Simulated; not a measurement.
Input

```yaml
crystal:
  lattice:
    - [2.6763033576, 0.0, 0.0]
    - [-1.3381516788, 2.317746696, 0.0]
    - [0.0, 0.0, 8.7408067661]
  atoms:
    - { symbol: Ru, position: [0.0, 0.0, 0.0] }
    - { symbol: Ru, position: [0.0, 0.0, 0.5] }
    - { symbol: Ru, position: [0.3333333333, 0.6666666667, 0.25] }
    - { symbol: Ru, position: [0.6666666667, 0.3333333333, 0.75] }
hamiltonian:
  xc: blyp
  pseudopotentials:
    kind: paw
    paw:
      Ru: "pseudopotentials/Ru.paw"
basis:
  ecutwfc: 420
  fft_grid_basis: typed
kpoints:
  mp_grid: { grid: [13, 13, 4], shift: [0, 0, 0] }
magnetization:
  spin_polarized: false
scf:
  occupations: { method: fermi_dirac, width: 0.1 }
relax:
  max_steps: 60
  f_tol: 0.01
  cell: {}
```

and its output:

```
Engine: dft, aarch64-unknown-linux-gnu
Pseudopotentials: kind: paw
Pseudopotential: Ru, paw, valence charge 16, recommended cutoff 420 eV (normal) 
Functional definition: BLYP
  parameter beta = 0.0042
  parameter a = 0.04918
  parameter b = 0.132
  parameter c = 0.2533
  parameter d = 0.349
  exchange = b88_x(beta = beta)
  correlation = lyp_c(a = a, b = b, c = c, d = d)
Crystal: 4 atoms, lattice volume = 54.219 Å³
Basis set: ecut = 420 eV, 1091 PW (Γ), exchange–correlation on 36×36×120 points (8 copies of the dense FFT grid, shifted against one another)
Bands: 39, of which v1, the nominal top of the filled ones, is band 32 counted from 1 (31 counted from 0)
Symmetry: 24 space group operations
Space group: P63/mmc (ITA 194), of the structure as read, at distance tolerance 3.8e-5 Å
k-points: 63 of 676
Non-local potential: Ru, projectors of the file, l = 0: 3, l = 1: 2, l = 2: 2, l = 3: 1
PAW form: soft (Blöchl's): semilocal exchange-correlation on the pseudo side does not see the compensation charge
PAW frozen core: Ru, regenerated for the run's functional, and the local potential with it (the file was generated under x = pbe(κ = 0.804, μ = 0.2195149727645171), c = pbe(β = 0.06672455060314922))
PAW one-centre angular grid: Ru, 590 points (default); XC on 64 Gauss nodes
Initial density: superposition of atomic densities (neutral atoms: chi_scale 0, normalization atom), corrected by the library's trained network
Initial wavefunctions: pseudopotential atomic-orbital guess
Functional: x = b88, c = lyp
SCF iter   1: F=—  HF=-23569.330732 eV  |F-HF|=—  |Δ(HF+E_count)|=         —  Δρ=1.86e-2  dr2=1.72e-1  ethr=1.77e-3  ⟨swp⟩=5.3  Hψ=8395  notcnv=0
SCF iter   2: F=—  HF=-23569.297875 eV  |F-HF|=—  |Δ(HF+E_count)|=   3.29e-2  Δρ=9.31e-3  dr2=4.15e-2  ethr=2.69e-4  ⟨swp⟩=2.7  Hψ=4058  notcnv=0
SCF iter   3: F=—  HF=-23569.290118 eV  |F-HF|=—  |Δ(HF+E_count)|=   7.76e-3  Δρ=1.90e-3  dr2=1.10e-3  ethr=6.49e-5  ⟨swp⟩=2.0  Hψ=3620  notcnv=0
SCF iter   4: F=—  HF=-23569.290295 eV  |F-HF|=—  |Δ(HF+E_count)|=   1.77e-4  Δρ=2.90e-4  dr2=3.02e-5  ethr=1.72e-6  ⟨swp⟩=2.7  Hψ=3926  notcnv=0
SCF iter   5: F=—  HF=-23569.290334 eV  |F-HF|=—  |Δ(HF+E_count)|=   3.91e-5  Δρ=7.59e-5  dr2=1.91e-6  ethr=4.73e-8  ⟨swp⟩=2.0  Hψ=3477  notcnv=0
...
SCF converged after 7 iterations
Free energy (F): -23569.533235 eV
Harris-Foulkes:  -23569.533235 eV  (|F-HF|=0.00e0)
Internal energy: -23569.362339 eV  (E = F + TS)
E sigma→0 (E₀):  -23569.447787 eV
Entropy (-TS):   -0.170896 eV (-42.724 meV/atom)
Fermi energy:    22.195572 eV
--- Per-component energies (eV) ---
  E_band       = -280.686661
  E_kinetic    = 2054.218716
  E_local      = -5320.667550  (includes V_loc(G=0)·N_el)
  E_nonlocal   = 1373.927974
  E_hartree    = 1715.409473
  E_xc         = -746.941808
  E_vxc        = -936.017540  (∫ρ·V_xc dr)
  E_paw        = -13912.566100  (= ΣΔE_a)
  E_vpaw       = -882.966379  (= ΣTr[D̂ρ^β])
  E_aug_tail   = -0.000822  (compensation charges beyond the density's cutoff)
  E_ewald      = -8733.098521
  E_core_change = 0.356299  (= ΣΔE_core)
  E_smearing   = -0.170896  (= −TS)
  E_closure    = 0.000000  (closes the sum)
  Σ components = -23569.533235   (vs F -23569.533235, Δ=0.00e0)
--- Forces (eV/Å), atoms counted from 1 ---
  atom   1  Ru    -0.00000000     0.00000000    -0.00000000
  atom   2  Ru    -0.00000000     0.00000000     0.00000000
  atom   3  Ru    -0.00000000    -0.00000000     0.00000000
  atom   4  Ru     0.00000000     0.00000000     0.00000000
  max |Σ_I F_I| component: 9.25e-18 eV/Å
--- Stress (GPa, compression-positive) ---
        0.000153       0.000000       0.000000
        0.000000       0.000153       0.000000
        0.000000       0.000000      -0.002119
  P = ⅓ Tr σ = -0.0006 GPa (-0.006 kbar)
--- Band table (eV; the first three rows and the last of 63) ---
  k-point 0: bands = ["-50.7437", "-50.6850", "-50.6512", "-50.5916", "-21.1120", "-20.6980", "-20.6443", "-20.3652", "-20.3652", "-20.3102", "-20.3102", "-20.2890", "-20.2890", "-20.2333", "-20.2333", "-20.2124", "14.7982", "16.5938", "16.6028", "16.6125", "19.6435", "19.6435", "19.6644", "19.6644", "19.7007", "19.7106", "19.9205", "20.1586", "20.1586", "20.2454", "20.2454", "21.4194", "21.4194", "22.0817", "22.0817", "22.6771", "22.6771", "23.5595", "23.5595"]
  k-point 1: bands = ["-50.7383", "-50.7011", "-50.6350", "-50.5972", "-21.0791", "-20.8437", "-20.4961", "-20.3604", "-20.3604", "-20.3266", "-20.3266", "-20.2725", "-20.2725", "-20.2479", "-20.2383", "-20.2383", "14.9589", "16.0494", "16.6381", "16.8065", "19.5125", "19.6944", "19.6944", "19.7242", "19.7242", "19.8429", "20.0663", "20.0663", "20.1464", "20.1464", "20.5161", "21.5441", "21.5441", "22.0051", "22.0051", "22.8218", "22.8218", "23.0118", "23.4421"]
  k-point 2: bands = ["-50.7230", "-50.7230", "-50.6128", "-50.6128", "-20.9852", "-20.9852", "-20.3482", "-20.3482", "-20.3467", "-20.3467", "-20.3467", "-20.3467", "-20.2522", "-20.2522", "-20.2522", "-20.2522", "15.4127", "15.4127", "16.7438", "16.7438", "19.6568", "19.6568", "19.8040", "19.8040", "19.8040", "19.8040", "19.9749", "19.9749", "19.9749", "19.9749", "21.7712", "21.7712", "21.7952", "21.7952", "21.7952", "21.7952", "23.1454", "23.1454", "23.1454"]
  k-point 62: bands = ["-50.5911", "-50.5911", "-50.5557", "-50.5557", "-20.9019", "-20.9019", "-20.8652", "-20.8652", "-20.7339", "-20.7339", "-20.6658", "-20.6658", "-20.4746", "-20.4746", "-20.4117", "-20.4117", "17.5038", "17.5038", "18.0983", "18.0983", "18.5093", "18.5093", "18.6856", "18.6856", "19.7207", "19.7207", "19.7862", "19.7862", "21.1271", "21.1271", "21.9514", "21.9514", "23.1650", "23.1650", "23.6169", "23.6169", "28.5615", "28.5615", "30.0809"]
--- Relaxed structure (5 steps of the walk, 5 accepted, 2 SCFs on fresh bases) ---
  F+E_penalty+E_count = -23569.53323456 eV   max|allowed force component| = 2.197e-17 eV/Å   (the final SCF, on the basis selected at the relaxed cell)
  cell:  # Å, volume = 57.9760 Å³
    - [2.7535196847106675, 0.0, 0.0]
    - [-1.3767598423553338, 2.3846179967799563, 0.0]
    - [0.0, 0.0, 8.829606336347526]
  atoms:
    - { symbol: Ru, position: [-5.493108664447983e-35, -4.0898284793431765e-35, -3.40532601217275e-104] }
    - { symbol: Ru, position: [-3.8148475756100826e-34, -1.5428823840061828e-34, 0.49999999999999994] }
    - { symbol: Ru, position: [0.33333333333333326, 0.6666666666666666, 0.24999999999999997] }
    - { symbol: Ru, position: [0.6666666666666666, 0.33333333333333326, 0.7499999999999999] }
```

The BLYP relaxation behind this (4 atoms in its input) needed 21 s of wall time on 2 threads (processor not recorded). The program was a development build.
